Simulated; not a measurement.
# 4 guesses for Cd3Te5 and where they end

Level of theory: DFT PBE, scalar-relativistic, plane waves, PAW. All cells share a 420 eV cutoff and Γ-centred k meshes spaced about 0.3 Å⁻¹ or finer (0.25 for metals, 2π included). No spin polarisation in the final relaxations.

Each guess was relaxed in cell and atoms at zero pressure, within the symmetry of its start. Temperature and zero-point effects are left out. Coordination counts Te atoms around Cd (those within 1.25 times the shortest such distance or 1.15 times the sum of covalent radii, 1.27 where that leaves under three).

```csv
guess,made from,start group,V start (Å³/atom),end group,V end (Å³/atom),coordination at the end,gap on mesh (eV),E over the lowest end (meV/atom)
1,a cell proposed by chemical analogy,P-4m2,30.7,?,?,?,?,?
2,a cell proposed by chemical analogy,P-43m,29.8,P-43m,39.2,Cd 4,0,76
3,a cell proposed by chemical analogy,R-3m,29.1,R-3m,29.8,Cd 6,0,40
4,random cell,Pm-3m,34.0,Pm-3m,29.8,Cd 6,0,0
```

Guess 1 as it starts:

```cif
data_structure
_symmetry_space_group_name_H-M 'P-4m2'
_symmetry_Int_Tables_number 115
_cell_length_a 4.4500
_cell_length_b 4.4500
_cell_length_c 12.4000
_cell_angle_alpha 90.000
_cell_angle_beta 90.000
_cell_angle_gamma 90.000
_cell_volume 245.55
loop_
_atom_site_label
_atom_site_type_symbol
_atom_site_symmetry_multiplicity
_atom_site_Wyckoff_symbol
_atom_site_fract_x
_atom_site_fract_y
_atom_site_fract_z
_atom_site_occupancy
Cd1 Cd 2 f 0.50000 0.50000 0.25500 1
Cd2 Cd 1 a 0.00000 0.00000 0.00000 1
Te1 Te 2 g 0.50000 0.00000 0.36000 1
Te2 Te 2 g 0.00000 0.50000 0.13000 1
Te3 Te 1 d 0.00000 0.00000 0.50000 1
```

Question: Predict the end of this guess and its energy over the lowest end.

Answer: It ends in Cd and Te ordered on diamond sites, space group P-4m2 (No. 115), with a = 4.517 Å, c = 14.990 Å, 38.2 Å³/atom and no gap. It lies 60 meV/atom over the lowest end, above guess 3 and below guess 2. Counting Te atoms around Cd, this end has Cd 4 and the lowest (guess 4) has Cd 6.

```
Cd Te
1.0
     4.51702    0.00000    0.00000
     0.00000    4.51702    0.00000
     0.00000    0.00000   14.98983
Cd Te
3 5
Direct
  0.50000 0.50000 0.23105
  0.50000 0.50000 0.76895
  0.00000 0.00000 0.00000
  0.50000 0.00000 0.34928
  0.00000 0.50000 0.11555
  0.00000 0.50000 0.65072
  0.50000 0.00000 0.88445
  0.00000 0.00000 0.50000
```

Energies over the elements count from the elements' standard structures at the same level, with no fitted energy shifts.

Question: Is the lowest end bound against the elements?

Answer: Yes: its formation energy is −0.20 eV/atom. It lies below the elements, which doesn't yet make it stable against other compounds or structures.

Spin–orbit coupling, which can matter for Te, is left out. The reference form of Te is held partly by dispersion forces, which this level lacks. With atoms moved at random, Pm-3m came back. Without a clear test, and held by symmetry: R-3m, P-4m2 and P-43m. A lower structure may well exist outside this small set. Some types were kept out of the candidates beforehand, so the set may lack a known form.

Both ends with six-coordinate Cd are denser and lower in energy than the two tetrahedral ones, the reverse of the preference in CdTe itself. The likely reason is electron count. CdTe has just enough valence electrons to fill the bonding states of a diamond-type network, whereas the extra Te here supplies more, and these must enter antibonding states. In the P-4m2 end, one Te occupies a cation-like site surrounded by four other Te atoms, at distances too long for normal single bonds, which fits this picture. Octahedral frameworks with p-type, multicentre bonding tolerate the surplus better, and the absence of a gap suggests that it remains delocalised. Coordination is not the whole story, though: guesses 3 and 4 share the same volume and Cd coordination yet differ by 40 meV/atom, so the arrangement of Cd and Te probably matters too. The negative formation energy mainly reflects favourable Cd–Te bonding. Since CdTe is the only established compound in this binary system, Cd3Te5 would probably separate into CdTe and Te.

Cost: 8 of the runs behind this (PBE cell relaxation; inputs of 8 atoms) needed 32 s to 4.4 min of wall time each (median 1.8 min), on 1 to 4 threads of Arm Neoverse V2. Launch command of the longest: `dft run input.yaml --threads 1 --pin off --max-ram 2560MiB --backend cpu --events-out ev --progress --plain --runs-dir out`. The hosts were shared, and the program was a development build.
